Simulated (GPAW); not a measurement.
Wanted: an ASE script for a GPAW 26.7.0 run.

- Task: relaxation of cell and atoms
- Functional: LDA
- Potentials or basis: the program's PAW data sets (release 1.2.1) made for this functional
- Cutoff: 800 eV
- Basis: pw
- k mesh: 16 × 9 × 7
- Occupations: fermi-dirac, width 0.05 eV
- Spin: no spin polarisation
- Maxiter: 150
- Optimizer: BFGS
- Fmax: 0.02 eV/Å
- Max steps: 60
- Convergence: density=1e-05 forces=0.0001

The structure of B lies in B.xyz:

```xyz
2
Lattice="1.6245600000 0.0000000000 0.0000000000 0.0000000000 2.8661500000 0.0000000000 0.0000000000 0.0000000000 3.9144000000" Properties=species:S:1:pos:R:3 pbc="T T T"
B      0.0000000000      1.4330750000      2.3848873440
B      0.8122800000      0.0000000000      1.5295126560
```

The cell was built by a generator and needn't be a form met in nature.

These files were run (other wordings do the same):

run.py

```python
from ase.filters import FrechetCellFilter
from ase.io import read, write
from ase.optimize import BFGS
from gpaw import GPAW, PW

atoms = read('B.xyz')

calc = GPAW(mode=PW(800),
            xc='LDA',
            kpts={'size': (16, 9, 7), 'gamma': True},
            occupations={'name': 'fermi-dirac', 'width': 0.05},
            nbands=10,
            convergence={'density': 1e-05, 'forces': 0.0001},
            maxiter=150,
            txt='gpaw.txt')
atoms.calc = calc
opt = BFGS(FrechetCellFilter(atoms), trajectory='relax.traj', logfile='-')
done = opt.run(fmax=0.02, steps=60)
calc.write('gs.gpw')
write('result.traj', atoms)
print('Converged:', done)
print('Cell:', atoms.cell.cellpar().round(4))
print('Volume:', round(atoms.get_volume(), 4))
print(atoms.get_scaled_positions().round(5))
```

Potentials or basis: the program's PAW data sets (release 1.2.1) made for this functional, pw.

The run is started by

```sh
$ OMP_NUM_THREADS=1 python run.py
```

It gave:

The relaxed volume is 8.14 Å³/atom and the relaxed cell is a = 1.617 Å, b = 2.823 Å, c = 3.568 Å, α = 90.00°, β = 90.00°, γ = 90.00°. The space group after relaxing (to 0.05 Å) is Pmmn (No. 59), the energy gained by relaxing is 17.1 meV/atom and the ionic steps are 11. The pressure after relaxing is -0.1 GPa and the largest force after relaxing is 0.011 eV/Å. The band gap on the k mesh is none (metal or under the smearing width).

Caveat: the real-space grid changes only in steps as the cell moves.

It took 2.8 min on 1 thread of Arm Neoverse V2, with other jobs on the host, peak memory 0.28 GiB.
